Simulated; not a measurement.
## Two states of VF2

```
V F
1.0
     4.88531    0.00000    0.00000
     0.00000    4.88531    0.00000
     0.00000    0.00000    3.30841
V F
2 4
Direct
  0.00000 0.00000 0.00000
  0.50000 0.50000 0.50000
  0.30600 0.30600 0.00000
  0.19400 0.80600 0.50000
  0.69400 0.69400 0.00000
  0.80600 0.19400 0.50000
```

Single point with PBE, with U_eff = 2.44 eV on V d, V = 1.24 eV between V d and F p within 2.537 Å (all-electron-ortho-atomic projectors). Cutoff 420 eV, PAW datasets, 4×4×5 (shifted by 0, 0, 0.5 steps) k mesh, fermi-dirac filling (width 0.1 eV).

State A: V1 up, V2 up (collinear spin). State B: V1 down, V2 up (collinear spin).

Q: Compare the two self-consistent states.

A: State B is lower by 1.2 meV an atom at zero smearing.

| state | free energy (meV/atom) | largest moment in a small sphere (μB) | net moment (μB/cell) | gap on mesh (eV) | pressure (GPa) | largest force (eV/Å) |
| --- | --- | --- | --- | --- | --- | --- |
| A | 1.2 | 2.28 | 6.00 | 2.02 | -1.9 | 0.05 |
| B | 0.0 | 2.27 | 0.00 | 2.76 | -2.0 | 0.06 |

Origin: a known structure type with other elements, at an estimated volume, so it need not be a known compound. Caveats: the mesh misses a band edge that the path finds; an odd or shifted mesh can miss the band edges, so this level's true gap may be smaller.

Time and hardware: of two timed runs behind this (inputs of 6 atoms), the shorter took 72 s of wall time and the longer 90 s, on one thread (processor not recorded). The program was a development build.
